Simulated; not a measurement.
**SiO2: relaxed-ion elastic tensor**

All numbers below come from DFT PBE+D3(BJ), scalar-relativistic, plane waves, PAW. Plane waves to 420 eV; Γ-centred k mesh 12×12×6; fixed occupations. No spin polarisation.

The cell, relaxed at this level:
```
CELL_PARAMETERS angstrom
2.68648 0.00000 0.00000
-1.34324 2.32656 0.00000
0.00000 0.00000 4.60147
ATOMIC_POSITIONS crystal
Si 0.00000 0.00000 0.00000
O 0.33333 0.66667 0.19899
O 0.66667 0.33333 0.80101
```

The cell was found from a structure generator's guess, not taken from experiment.

Q: Give the relaxed-ion elastic constants (GPa, Voigt order xx yy zz yz xz xy, on the Cartesian axes of the cell above).

A:
C11 = 495.2, C12 = 110.6, C13 = 6.0, C14 = -2.0, C22 = 495.2, C23 = 6.0, C24 = 2.0, C33 = 40.4, C44 = 6.3, C55 = 6.3, C56 = -2.0, C66 = 192.3 GPa; the others vanish.

Q: Is the crystal stable against homogeneous strain?

A: Yes: the least eigenvalue of the tensor is 6.2 GPa.

Q: And the moduli of a polycrystal (Hill averages)?

A: B = 89 GPa, G = 58 GPa, E = 142 GPa, ν = 0.23.

Cost: the PBE+D3(BJ) elastic-constant run behind this (3 atoms in its input) needed 44 s (wall time) on one thread of Intel Xeon 6975P-C (Granite Rapids), with a peak memory of 0.44 GiB. The host was shared, so the time is rough. The program was a development build.
